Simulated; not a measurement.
BiSCl as a Janus 2H monolayer at its r2SCAN geometry, run at 3 levels of theory. No magnetic order and no zero-point or thermal motion; the cell was built from a prototype and may be hypothetical.

The PBE+SOC input:
```yaml
crystal:
  lattice:
    - [3.9161960827, 0.0, 0.0]
    - [-1.9580980414, 3.3915252938, 0.0]
    - [0.0, 0.0, 30.2708035984]
  atoms:
    - { symbol: Bi, position: [0.3333333333, 0.6666666667, 0.3014695654] }
    - { symbol: S, position: [0.6666666667, 0.3333333333, 0.3521418433] }
    - { symbol: Cl, position: [0.6666666667, 0.3333333333, 0.2383371618] }
  periodic: [true, true, false]
kpoints:
  mp_grid: { grid: [12, 12, 1] }
  band_path:
    path:
      - [0.0, 0.0, 0.0]
      - [0.5, 0.0, 0.0]
      - [0.3333333333, 0.3333333333, 0.0]
      - [-0.125, 0.25, 0.0]
      - [0.0, 0.5, 0.0]
      - [0.0, 0.25, 0.0]
    npoints: 1
hamiltonian:
  xc: pbe
scf:
  occupations: { method: fixed }
  n_extra_bands: 8
magnetization:
  noncollinear: true
  spin_orbit: true
output:
  forces: true
  stress: true
  eigenvalues: true
  write_density: true
  write_potential: true
  elf: true
  volumetric_format: npy
```

Main results, then, where recorded, the levels near the gap in eV from the Fermi energy (columns number the bands from 0), one row a point of the path (Γ, M, K, K–Γ (0.62), M, Γ–M (0.50)):
```
Crystal: 3 atoms, lattice volume = 402.053 Å³
Symmetry: 6 space group operations + 6 with time reversal
Magnetic group: BNS 156.50 (UNI 1280)
```
```
Basis set: ecut = 420 eV, 7973 PW (Γ)
Bands: 36, of which v1, the nominal top of the filled ones, is band 28 counted from 1 (27 counted from 0)
k-points: 19 of 144 (time reversal used)
Free energy (F): -14421.262500 eV
Fermi energy:    -7.140220 eV
--- Forces (eV/Å), atoms counted from 1 ---
  atom   1  Bi      0.00000      0.00000    -0.17604
  atom   2  S       0.00000      0.00000      0.27963
  atom   3  Cl      0.00000      0.00000    -0.10362
--- 2D stress c σ (N/m, compression-positive) ---
        0.915318       0.000000       0.000000
        0.000000       0.915318       0.000000
        0.000000       0.000000       0.000000
  P = ½ c Tr σ = 0.9153 N/m
```
```tsv
band_18	band_19	band_20	band_21	band_22	band_23	band_24	band_25	band_26	band_27	band_28	band_29	band_30	band_31	band_32	band_33
-1.310	-1.310	-1.149	-1.149	-0.714	-0.714	-0.525	-0.525	-0.444	-0.444	1.781	1.781	3.582	3.582	4.277	4.277
-3.081	-3.081	-2.260	-2.260	-1.014	-1.014	-0.902	-0.902	-0.532	-0.532	2.092	2.092	3.669	3.669	4.677	4.677
-3.366	-2.888	-2.831	-2.803	-1.809	-1.769	-0.602	-0.554	-0.335	-0.273	2.056	2.786	3.438	4.909	5.238	5.340
-2.288	-1.939	-1.809	-1.732	-1.012	-0.962	-0.872	-0.821	-0.012	0.028	2.103	2.364	3.582	3.865	4.399	4.499
-3.081	-3.081	-2.260	-2.260	-1.014	-1.014	-0.902	-0.902	-0.532	-0.532	2.092	2.092	3.669	3.669	4.677	4.677
-2.358	-2.132	-1.783	-1.773	-0.985	-0.950	-0.837	-0.831	-0.203	-0.136	2.034	2.279	3.589	3.935	4.618	4.640
```

The PBE+SOC gap is indirect, 1.75 eV (K–Γ (0.62 of the way from K) to Γ), below the direct gap of 2.03 eV at K–Γ (0.75 of the way from K).

Q: In the first input these blocks are replaced (the band path and keys that only write files left aside):
```yaml
hamiltonian:
  xc: r2scan
scf:
  occupations: { method: fixed }
  n_extra_bands: 4
```
(magnetization left out)
What comes out?

A:
```
Basis set: ecut = 500 eV, 10173 PW (Γ)
Bands: 18, of which v1, the nominal top of the filled ones, is band 14 counted from 1 (13 counted from 0)
k-points: 19 of 144 (time reversal used)
Free energy (F): -14402.190871 eV
Fermi energy:    -7.462851 eV
--- Forces (eV/Å), atoms counted from 1 ---
  atom   1  Bi      0.00000      0.00000    -0.00400
  atom   2  S       0.00000      0.00000    -0.00004
  atom   3  Cl      0.00000      0.00000      0.00422
--- 2D stress c σ (N/m, compression-positive) ---
       -0.027223       0.000000       0.000000
        0.000000      -0.027223       0.000000
        0.000000       0.000000       0.000000
  P = ½ c Tr σ = -0.0272 N/m
```
```tsv
band_9	band_10	band_11	band_12	band_13	band_14	band_15	band_16
-1.374	-1.374	-0.632	-0.632	-0.426	3.075	3.778	3.778
-3.237	-2.391	-1.099	-0.987	-0.548	2.573	4.388	4.512
-3.093	-3.038	-1.918	-0.630	-0.317	2.741	5.046	5.239
-2.059	-1.979	-1.057	-0.926	0.032	3.198	3.833	4.418
-3.237	-2.391	-1.099	-0.987	-0.548	2.573	4.388	4.512
-2.286	-1.915	-1.039	-0.911	-0.146	2.838	4.320	4.424
```
The r2SCAN gap is indirect, 2.54 eV (K–Γ (0.62 of the way from K) to M), below the direct gap of 2.98 eV at Γ–M (0.50 of the way from Γ). The mean stress is close to zero (-0.03 N/m).

HSE06. Against the first input these blocks differ (the band path and keys that only write files left aside):
```yaml
kpoints:
  mp_grid: { grid: [6, 6, 1] }
hamiltonian:
  xc: hse06
scf:
  occupations: { method: fixed }
  n_extra_bands: 4
```
(magnetization left out)

```
Basis set: ecut = 420 eV, 7973 PW (Γ)
Bands: 18, of which v1, the nominal top of the filled ones, is band 14 counted from 1 (13 counted from 0)
k-points: 7 of 36 (time reversal used)
Exchange kernel: α = 0.2500, screened, ω = 0.2079 Å⁻¹, Wigner–Seitz truncation, v(0) = 1046.7242 eV·Å³, q-mesh 6×6×1
hybrid outer 1: dexx = +8.083e-3 eV, tail = 1.97e-5 eV
hybrid outer 2: dexx = +3.063e-7 eV, tail = 6.04e-9 eV, Δε = 1.89e-3 eV, ΔF = 1.32e-2 eV/Å
hybrid outer 3: dexx = +8.893e-11 eV, tail = 7.43e-11 eV, Δε = 1.73e-5 eV, ΔF = 6.56e-5 eV/Å
Free energy (F): -14384.407785 eV
Fermi energy:    -7.831220 eV
--- Forces (eV/Å), atoms counted from 1 ---
  atom   1  Bi      0.00000      0.00000      0.05205
  atom   2  S       0.00000      0.00000    -0.17917
  atom   3  Cl      0.00000      0.00000      0.12710
--- 2D stress c σ (N/m, compression-positive) ---
       -0.218080       0.000000       0.000000
        0.000000      -0.218080       0.000000
        0.000000       0.000000       0.000000
  P = ½ c Tr σ = -0.2181 N/m
```
```tsv
band_9	band_10	band_11	band_12	band_13	band_14	band_15	band_16
-1.523	-1.523	-0.655	-0.655	-0.430	3.487	4.340	4.340
-3.507	-2.558	-1.201	-1.087	-0.600	3.020	4.914	5.107
-3.333	-3.331	-2.092	-0.737	-0.314	3.240	5.616	5.835
-2.258	-2.126	-1.167	-1.013	0.059	3.697	4.349	4.967
-3.507	-2.558	-1.201	-1.087	-0.600	3.020	4.914	5.107
-2.498	-2.065	-1.161	-0.985	-0.131	3.304	4.911	4.950
```

The HSE06 gap is indirect, 2.96 eV (K–Γ (0.62 of the way from K) to M), below the direct gap of 3.44 eV at Γ–M (0.50 of the way from Γ). The mean stress, -0.2 N/m, is small, and the program warns that its thresholds are loose for a hybrid's stress.

The hybrids run on coarser meshes, which limits their stresses and small splittings of levels.

Totals of different functionals, or with and without spin-orbit coupling, can't be compared.

Only the levels marked +SOC include spin-orbit coupling.

The meshes of the hybrids are coarse, so their gaps aren't converged to the digits shown.

For some runs the program warns that the potential is rough where the density is thin, which bears on empty states near the vacuum.

Cost: 6 timed runs behind this (inputs of 3 atoms) took 7.8 s to 3 min of wall time each (median 33 s), on 4 threads of Arm Neoverse V1. Among them: PBE band structure, 7.8 s; r2SCAN single point, 16 s; r2SCAN relaxation, 26 s; PBE relaxation, 43 s; HSE06 single point, 3 min. Launch command: `dft run input.yaml --threads 4 --pin off --max-ram 5529MiB --backend cpu --events-out ev --progress --plain --runs-dir out`. Each time covers all that its run computed. The hosts were shared, and the program was a development build.
